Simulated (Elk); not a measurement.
# Eigenvalues along a path: a virtual crystal with nuclear charges 44.26

```
cell (Å)
  0.0000 1.8667 1.8667
  1.8667 0.0000 1.8667
  1.8667 1.8667 0.0000
atom  nuclear charge  fractional position
  1  44.26  0.0000 0.0000 0.0000
```

This is a prototype cell at a chosen volume, and whether it is the ground state is a separate question.

Level of theory: DFT with PBE, scalar-relativistic, in Elk 11.2.3 (with local patches); a Γ-centred 18×18×18 k mesh, Fermi–Dirac smearing of 0.054 eV, R·Kmax = 7.5, lmax = 8, sphere radii Z=44.26 2.30 bohr, no spin polarisation. all-electron APW+lo with Dirac cores.

This run: fcc structure.

Fractional nuclear charges stand for the mean of neighbouring elements (virtual-crystal approximation).

Elk's basis wasn't converged run by run.

Path points, in fractions of the reciprocal vectors: Γ (0.000, 0.000, 0.000), X (0.500, 0.000, 0.500), U (0.625, 0.250, 0.625), K (0.375, 0.375, 0.750), L (0.500, 0.500, 0.500), W (0.500, 0.250, 0.750). The distance column jumps between branches of the path. Levels in eV from the Fermi level; bands 5 to 10, counted from the lowest band of the run. The gap is zero.

```
# k(1/Å) point b5 b6 b7 b8 b9 b10
0.000 Γ -8.27 -2.97 -2.97 -2.97 -0.43 -0.43
0.240 - -7.98 -3.20 -2.81 -2.81 -0.68 -0.35
0.481 - -7.16 -3.79 -2.31 -2.31 -1.29 -0.12
0.721 - -6.17 -4.54 -1.78 -1.51 -1.51 0.24
0.962 - -5.81 -5.28 -1.20 -0.49 -0.49 0.65
1.202 - -6.22 -5.88 0.60 0.64 0.64 1.05
1.443 - -6.68 -6.25 1.37 1.64 1.64 2.65
1.683 X -6.87 -6.38 1.47 2.04 2.04 3.66
1.881 - -6.72 -6.23 0.92 1.22 1.95 4.94
2.080 - -6.37 -5.74 -0.53 0.61 1.67 6.92
2.278 U -5.92 -4.98 -1.78 -0.12 1.24 9.05
3.309 K -5.92 -4.98 -1.78 -0.12 1.24 9.05
3.532 - -5.30 -4.15 -2.89 -0.87 0.62 7.42
3.755 - -4.69 -3.68 -3.64 -1.39 -0.09 5.44
3.978 - -4.59 -4.03 -3.37 -1.65 -0.84 3.51
4.201 - -5.30 -4.08 -2.85 -1.60 -1.53 1.73
4.424 - -6.32 -3.85 -2.48 -2.13 -1.30 0.38
4.647 - -7.31 -3.46 -2.59 -2.54 -0.92 -0.28
4.870 - -8.02 -3.12 -2.88 -2.84 -0.57 -0.43
5.094 Γ -8.27 -2.97 -2.97 -2.97 -0.43 -0.43
5.336 - -7.97 -3.13 -2.85 -2.85 -0.51 -0.51
5.579 - -7.19 -3.38 -2.60 -2.60 -0.58 -0.58
5.822 - -6.42 -3.15 -2.55 -2.55 -0.25 -0.25
6.065 - -6.27 -2.77 -2.77 -1.83 0.49 0.49
6.308 - -6.43 -2.99 -2.99 -0.03 1.21 1.21
6.551 L -6.52 -3.08 -3.08 0.90 1.50 1.50
6.749 - -6.34 -3.26 -2.92 -0.28 1.47 2.86
6.948 - -5.86 -3.73 -2.44 -1.50 1.37 4.59
7.146 - -5.22 -4.32 -2.50 -1.72 1.25 6.38
7.344 - -4.86 -4.56 -3.23 -1.02 1.33 8.18
7.543 - -5.22 -4.04 -3.68 -0.77 1.76 9.85
7.741 W -5.35 -3.83 -3.83 -0.80 2.02 10.75
7.951 - -5.65 -4.93 -2.48 -0.38 2.02 8.94
8.162 - -6.23 -5.73 -0.93 0.47 2.04 6.98
8.372 - -6.69 -6.22 0.76 1.18 2.04 5.02
8.582 X -6.87 -6.38 1.47 2.04 2.04 3.66
```

Cost: the Elk run behind this needed 21 s (wall time) on one thread of Arm Neoverse V1. Launch command: `OMP_NUM_THREADS=1 elk`. The host was shared with other jobs.
